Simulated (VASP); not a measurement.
# CdS: kernels and solvers of the Casida equation on one ground state

CdS, F-43m (no. 216), 2 atoms in the cell. DDH, TDDFT by the Casida equation; PAW potentials Cd_GW, S_GW (PBE set).

## Input

INCAR.step1:
```
SYSTEM = CdS
PREC     = Accurate       ! precision mode
ENCUT    = 260            ! plane-wave cutoff, eV
ISMEAR   = 0              ! smearing method
SIGMA    = 0.02           ! smearing width, eV
EDIFF    = 1E-8           ! SCF threshold, eV
LASPH    = .True.         ! aspherical terms in the spheres
KPAR     = 4            
LWAVE    = .False.        ! write WAVECAR
LCHARG   = .False.        ! write CHGCAR
LEPSILON = .True.         ! dielectric tensor by DFPT
LRPA     = .True.        
```

INCAR.step2:
```
SYSTEM = CdS
PREC     = Accurate       ! precision mode
ENCUT    = 260            ! plane-wave cutoff, eV
ISMEAR   = 0              ! smearing method
SIGMA    = 0.02           ! smearing width, eV
EDIFF    = 1E-5           ! SCF threshold, eV
LASPH    = .True.         ! aspherical terms in the spheres
KPAR     = 4            
LWAVE    = .True.         ! write WAVECAR
LCHARG   = .False.        ! write CHGCAR
NBANDS   = 21             ! bands
```

INCAR.step3, as INCAR.step2 but for:
```
- EDIFF = 1E-5
+ EDIFF = 1E-7
+ LOPTICS = .True.
+ ALGO = Normal
+ NEDOS = 2000
+ CSHIFT = 0.1
+ GGA = PE
+ LHFCALC = .True.
+ LMODELHF = .True.
+ AEXX = 0.1681
+ HFSCREEN = 1.19
+ ISTART = 1
+ PRECFOCK = Fast
```

INCAR.step4, as INCAR.step3 but for:
```
- LWAVE = .True.
- LOPTICS = .True.
- ALGO = Normal
- NEDOS = 2000
- CSHIFT = 0.1
+ LWAVE = .False.
+ ALGO = TDHF
+ NBANDSO = 4
+ NBANDSV = 4
+ IBSE = 2
+ NBSEEIG = 4
+ LHARTREE = .True.
+ LADDER = .True.
+ LFXC = .False.
+ ENCUTGW = 150
+ ANTIRES = 0
+ OMEGAMAX = 25
+ CSHIFT = 0.15
+ NOMEGA = 1000
```

INCAR.step5, as INCAR.step4 but for:
```
- ANTIRES = 0
+ ANTIRES = 1
```

INCAR.step6 changes the same tag again: ANTIRES = 2.

INCAR.step7, as INCAR.step6 but for:
```
- LHARTREE = .True.
- LADDER = .True.
- ANTIRES = 2
+ LHARTREE = .False.
+ LADDER = .False.
+ ANTIRES = 0
```

INCAR.step8, as INCAR.step7 but for:
```
- LHARTREE = .False.
- ANTIRES = 0
+ LHARTREE = .True.
+ ANTIRES = 2
```

INCAR.step9, as INCAR.step8 but for:
```
- IBSE = 2
- LADDER = .False.
- ANTIRES = 2
+ IBSE = 3
+ LADDER = .True.
+ ANTIRES = 0
+ BSEPREC = High
```

INCAR.step10, as INCAR.step9 but for:
```
- IBSE = 3
- BSEPREC = High
+ IBSE = 1
```

INCAR.step11, as INCAR.step10 but for:
```
- IBSE = 1
+ IBSE = 0
```

INCAR.step12, as INCAR.step11 but for:
```
- IBSE = 0
+ IBSE = 2
+ LTRIPLET = .True.
```

INCAR.step13, as INCAR.step12 but for:
```
- LHARTREE = .True.
- LTRIPLET = .True.
+ LHARTREE = .False.
```

INCAR.step14, as INCAR.step13 but for:
```
- LHARTREE = .False.
- LFXC = .False.
+ LHARTREE = .True.
+ LFXC = .True.
```

INCAR.step15, as INCAR.step14 but for:
```
- KPAR = 4
- IBSE = 2
- LFXC = .True.
+ IBSE = 0
+ LFXC = .False.
```

KPOINTS.step1:
```
k-points
0
Gamma
  10 10 10
```

KPOINTS.step2:
```
k-points
0
Gamma
  6 6 6
```

POSCAR:
```
CdS
1.0
    0.0000000000      2.9165000000      2.9165000000
    2.9165000000      0.0000000000      2.9165000000
    2.9165000000      2.9165000000      0.0000000000
Cd S
1 1
Direct
    0.0000000000      0.0000000000      0.0000000000
    0.7500000000      0.7500000000      0.7500000000
```

Commands (each step's output is kept before the next begins):
```
cat potpaw_PBE.64/Cd_GW/POTCAR potpaw_PBE.64/S_GW/POTCAR > POTCAR
cp INCAR.step1 INCAR
cp KPOINTS.step1 KPOINTS
mpirun -np 4 vasp_std > vasp.out
rm WAVECAR CHG
cp INCAR.step2 INCAR
cp KPOINTS.step2 KPOINTS
mpirun -np 4 vasp_std > vasp.out
cp INCAR.step3 INCAR
mpirun -np 4 vasp_std > vasp.out
cp INCAR.step4 INCAR
mpirun -np 4 vasp_std > vasp.out
cp INCAR.step5 INCAR
mpirun -np 4 vasp_std > vasp.out
cp INCAR.step6 INCAR
mpirun -np 4 vasp_std > vasp.out
cp INCAR.step7 INCAR
mpirun -np 4 vasp_std > vasp.out
cp INCAR.step8 INCAR
mpirun -np 4 vasp_std > vasp.out
cp INCAR.step9 INCAR
mpirun -np 4 vasp_std > vasp.out
cp INCAR.step10 INCAR
mpirun -np 4 vasp_std > vasp.out
cp INCAR.step11 INCAR
mpirun -np 4 vasp_std > vasp.out
cp INCAR.step12 INCAR
mpirun -np 4 vasp_std > vasp.out
cp INCAR.step13 INCAR
mpirun -np 4 vasp_std > vasp.out
cp INCAR.step14 INCAR
mpirun -np 4 vasp_std > vasp.out
cp INCAR.step15 INCAR
mpirun -np 1 vasp_std > vasp.out
```

## Result

- Direct gap on the mesh (eV): 2.66
- Gap on the mesh (eV): 2.66
- Bands: 21

One ground state, settings moved in the last step alone:

| Settings | ε at zero frequency | First excitation (eV) | First bright (eV) | Time (s) |
|---|---|---|---|---|
| LOPTICS | 4.30 | – | – | 218 |
| Hartree and ladder terms, Tamm-Dancoff | 4.39 | 2.336 | 2.336 | 31 |
| Hartree and ladder terms, ANTIRES 1 | 4.27 | 2.338 | 2.338 | 39 |
| Hartree and ladder terms, ANTIRES 2 | 4.26 | 2.335 | 2.335 | 55 |
| independent particles | 4.00 | 2.658 | 2.658 | 7 |
| RPA: Hartree term alone, ANTIRES 2 | 3.67 | 2.661 | 2.661 | 26 |
| Lanczos (IBSE 3) | 4.39 | – | – | 18 |
| time evolution (IBSE 1) | 4.38 | – | – | 45 |
| KPAR with the old driver (IBSE 0) | – | – | – | no result |
| triplet | – | 2.329 | – | 14 |
| ladder without the Hartree term | 4.65 | 2.329 | 2.329 | 14 |
| with the local kernel | 4.44 | 2.335 | 2.335 | 22 |
| old driver (IBSE 0) on one core | 4.39 | 2.336 | 2.336 | 86 |

Make-up of the lowest excitation in the first BSE or Casida row on this mesh, one of several of nearly equal energy, so its shares depend on the choice among them:

| k point | From band | To band | Share |
|---|---|---|---|
| 0.000 0.000 0.000 | 9 | 10 | 0.99 |
| 0.000 0.000 0.000 | 8 | 10 | 0.01 |
| -0.167 0.000 0.000 | 9 | 10 | 0.00 |
| 0.167 0.000 0.000 | 9 | 10 | 0.00 |
| 0.000 -0.167 0.000 | 9 | 10 | 0.00 |
| 0.000 0.167 0.000 | 9 | 10 | 0.00 |

AEXX = 0.1681 is one over the ε of the first step (5.9), and HFSCREEN = 1.19 comes from a published table.

Limits: The 6×6×6 mesh is coarse for a spectrum: peaks stand apart that a denser mesh merges; spin-orbit coupling is left out, which can matter with atoms this heavy; the pairs hold 4 valence and 4 conduction bands, and what lies beyond is missing from ε.

VASP 6.6.1 took 620 s on 4 cores (Intel Xeon 6975P-C (Granite Rapids)), a shared host.
